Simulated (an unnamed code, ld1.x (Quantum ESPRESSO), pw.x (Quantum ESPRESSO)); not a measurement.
# Mo (Z = 42): does the TM potential hold in the solid?

- Element: molybdenum (Mo)
- Generator: ld1.x (Quantum ESPRESSO) 7.5
- Type: norm-conserving Troullier–Martins (Kleinman–Bylander form)
- Functional: LDA (PW92)
- Relativity: scalar-relativistic
- Frozen core: [Kr]
- Valence charge: 6
- Reference configuration: 4d3 5s0 5p0 (charge +3)
- Partial waves: 5s (bound, empty): rc 2.35 bohr; 4d (bound): rc 1.80 bohr; 5p (bound, empty): rc 2.90 bohr
- Local potential: the p channel
- Core correction: Bessel-smoothed model core inside 1.55 bohr

Atomic tests: cutoffs needed: 40 Ry and 50 Ry (the cutoffs (Ry, on a coarse ladder) from which the occupation-weighted sum of valence levels, in a spherical-Bessel basis at the reference potential, stays within 10 and 1 mRy of its value at 400 Ry); ghost test: no extra level below or beside the all-electron valence levels (s, d, p, f tested) (spherical-Bessel basis up to 400 Ry, 20 bohr box); largest excitation error: -1390 meV (all-electron minus pseudo) for 4d6 5s0 5p0, out of 7 test configurations.

Crystal test: bcc Mo in pw.x 7.5, no spin, 15³ k-points, Fermi–Dirac smearing 0.01 Ry, cutoffs 60/240 Ry. The reference is all-electron LAPW (unnamed code) with the same functional, mesh and smearing; V0 and B0 come from Birch–Murnaghan fits to the pressures at five volumes. Errors are pseudo minus all-electron; Δ is the rms difference of the E(V) curves that follow from these fits, minima aligned, over ±6 % about the mean V0. Mesh and smearing are coarse, so the numbers serve the comparison and aren't converged zero-temperature values; the lattice is a test structure that the element need not adopt.

All-electron: a0 = 3.113 Å (V0 = 15.08 Å³/atom), B0 = 291.6 GPa.

Task: How far does the potential miss the all-electron equation of state?

Result: mean pressure error (GPa): +43.13. The pressure does not cross zero within the volumes sampled, so no fit is given. The largest radius (2.90 bohr) exceeds half the bond length (2.55 bohr), so the spheres overlap, which is one possible source of error among others. This is a poor potential for the solid.

```
V (Å³/atom)  P all-electron (GPa)  P pseudo (GPa)
     14.314                 16.92           68.68
     14.690                  8.05           54.99
     15.067                  0.24           42.91
     15.444                 -6.63           32.21
     15.820                -12.67           22.76
```

Task: At the middle volume, how do free energy and pressure move when the wave cutoff is lowered (ecutrho kept at four times it)?

Result:

```
cutoff (Ry)  shift of F (meV/atom)  shift of P (GPa)
         27                +2247.3            -80.81
         36                 +316.2            -18.44
         48                   +7.3             -0.99
```

The run at the middle volume (120 k-points, 10 iterations) took about 7.6 s on one core of a shared host (Neoverse-V2, 32 threads, 247 GiB, load 15).
